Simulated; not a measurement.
**SnCl2: a single-point run**

Aim: a sound single-point run of SnCl2. The structure is shown as the input types it. The cell is built on a prototype (3R-MoS2 type) and needn't be the phase found in nature.

Computed with an electronic-structure code (density functional or hybrid calculation with the settings of its input, plane waves (as first typed), unless a step's input says otherwise).

3 further runs of the same task are left out: 1 for a known fault of the program, 2 that didn't finish.

## (1) Starting point

The structure is trigonal, space group R3m (No. 160). The conventional cell has a = 4.008 Å, b = 4.008 Å, c = 18.732 Å, α = 90.00°, β = 90.00°, γ = 120.00°. Sn (site symmetry 3m) is surrounded by 6 Cl at 2.87 Å. Around Cl (site symmetry 3m) lie 3 Sn at 2.87 Å.

Coordinates:

```
Sn Cl
1.0
     2.00393    1.15697    6.24384
    -2.00393    1.15697    6.24384
     0.00000   -2.31394    6.24384
Sn Cl
1 2
Direct
  0.00008 0.00008 0.00008
  0.42411 0.42411 0.42411
  0.24247 0.24247 0.24247
```

## (2) Running it

input.yaml

```yaml
crystal:
  lattice:
    - [2.0039346333, 1.1569722, 6.2438445291]
    - [-2.0039346333, 1.1569722, 6.2438445291]
    - [0.0, -2.3139444, 6.2438445291]
  atoms:
    - { symbol: Sn, position: [8.28255e-05, 8.28255e-05, 8.28255e-05] }
    - { symbol: Cl, position: [0.4241129295, 0.4241129295, 0.4241129295] }
    - { symbol: Cl, position: [0.2424709117, 0.2424709117, 0.2424709117] }
kpoints:
  mp_grid: { grid: [6, 6, 6] }
hamiltonian:
  xc: pbe
scf:
  occupations: { method: fixed }
  n_extra_bands: 4
  mixing: { beta: 0.005 }
  max_iter: 92
output:
  forces: true
  stress: true
  eigenvalues: true
```

Launch:

```
dft run input.yaml --threads 4 --pin off --max-ram 3686MiB --backend cpu --events-out ev --progress --plain --runs-dir out
```

Q: Will this input give a usable result? If not, why, and what should change?

This run ends as converged. Convergence says nothing about whether the input makes sense.

In the input, scf.mixing.beta is 0.005. What could go wrong: mixing too weak. Here it converged all the same; such a setting changes the road, not the converged state.

The test: delete scf.mixing.beta (the default then holds).

Of two timed runs behind this (inputs of 3 atoms), the shorter took 4.5 s of wall time and the longer 16 s, on 4 threads (processor not recorded). For example: PBE single point, 4.5 s. The program was a development build.
